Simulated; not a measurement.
Sn2Pb3S5 (I4/mmm) at 2 levels of theory

One geometry, relaxed with PBE; plane waves with PAW potentials, scalar-relativistic. No spin polarisation. Gaps are the least over mesh and band path; pressure is positive in compression.

```cif
data_structure
_symmetry_space_group_name_H-M 'I4/mmm'
_symmetry_Int_Tables_number 139
_cell_length_a 4.2066
_cell_length_b 4.2066
_cell_length_c 29.7504
_cell_angle_alpha 90.000
_cell_angle_beta 90.000
_cell_angle_gamma 90.000
_cell_volume 526.44
loop_
_atom_site_label
_atom_site_type_symbol
_atom_site_symmetry_multiplicity
_atom_site_Wyckoff_symbol
_atom_site_fract_x
_atom_site_fract_y
_atom_site_fract_z
_atom_site_occupancy
Sn1 Sn 4 e 0.50000 0.50000 0.40007 1
Pb1 Pb 4 e 0.50000 0.50000 0.19915 1
Pb2 Pb 2 b 0.50000 0.50000 0.00000 1
S1 S 4 e 0.50000 0.50000 0.30293 1
S2 S 4 e 0.00000 0.00000 0.39956 1
S3 S 2 a 0.00000 0.00000 0.00000 1
```

| level | cutoff (eV) | k mesh | gap (eV) | pressure (GPa) |
| --- | --- | --- | --- | --- |
| PBE | 420 | 12×12×12 | 0.04 | 0.0 |

What comes out on the same cell with PBEsol?

```
 level  cutoff (eV)    k mesh  gap (eV)  pressure (GPa)
PBEsol          420  12×12×12      0.02            -2.9
```

Spin-orbit coupling matters for the bands of heavy elements and is left out.

It was reached by relaxing an invented guess, and it needn't be the stable form of this composition.

Wall-clock times with 10 atoms in the input, where recorded: PBEsol single point, 4.2 min; PBE single point, 5.8 min; PBE cell relaxation, 9.3 min. They ran on 4 threads of AMD EPYC (Zen 3). Launch command: `dft run input.yaml --threads 4 --pin off --max-ram 8192MiB --backend cpu --events-out ev --progress --plain --runs-dir out`. Each time covers all that its run computed. The hosts were shared, and the program was a development build.
